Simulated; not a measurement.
**Two states of Ca₃Mn₂O₇**

```
CELL_PARAMETERS angstrom
3.65390 0.00000 0.00000
0.00252 3.65419 0.00000
0.00000 0.00000 19.73898
ATOMIC_POSITIONS crystal
O 0.24542 0.25310 0.24565
Ca 0.75627 0.76073 0.42892
Ca 0.72931 0.74252 0.05673
O 0.75488 0.24895 0.15838
O 0.23253 0.73683 0.15978
O 0.73073 0.25015 0.32933
O 0.23724 0.73086 0.32675
Mn 0.24567 0.24837 0.14677
Mn 0.25118 0.23941 0.34048
O 0.23202 0.22893 0.05122
O 0.25132 0.23298 0.43632
Ca 0.75337 0.72874 0.23985
```

Single point with LDA. Cutoff 420 eV, PAW datasets, 5×5×1 Γ-centred k mesh, fermi-dirac filling (width 0.1346 eV).

State A: Mn8 up, Mn9 down (collinear spin). State B: Mn8 up, Mn9 up (collinear spin).

**Question.** Which state is lower, and how do they differ?

**Answer.** State A is lower by 3.7 meV an atom at zero smearing; in free energy at this smearing B lies +2.9 meV an atom from A. So small a gap isn't resolved on this mesh where a state is a metal.

| state | free energy (meV/atom) | largest moment in a small sphere (μB) | net moment (μB/cell) | gap on mesh (eV) | pressure (GPa) | largest force (eV/Å) |
| --- | --- | --- | --- | --- | --- | --- |
| A | 0.0 | 2.19 | 0.09 | metal | -3.3 | 2.27 |
| B | 2.9 | 2.21 | 5.89 | metal | -3.2 | 2.24 |

Origin: a slab in vacuum, so it need not be a known compound. Caveats: the exchange-correlation potential is rough where the density is thin; semilocal functionals often miss the gap of such magnets; the k mesh is coarse if the cell is a metal; atoms or cell far from equilibrium; stress is the mean over slab and vacuum.

Of two timed runs behind this (inputs of 12 atoms), the shorter took 83 s of wall time and the longer 92 s, on 2 threads (processor not recorded). The program was a development build.
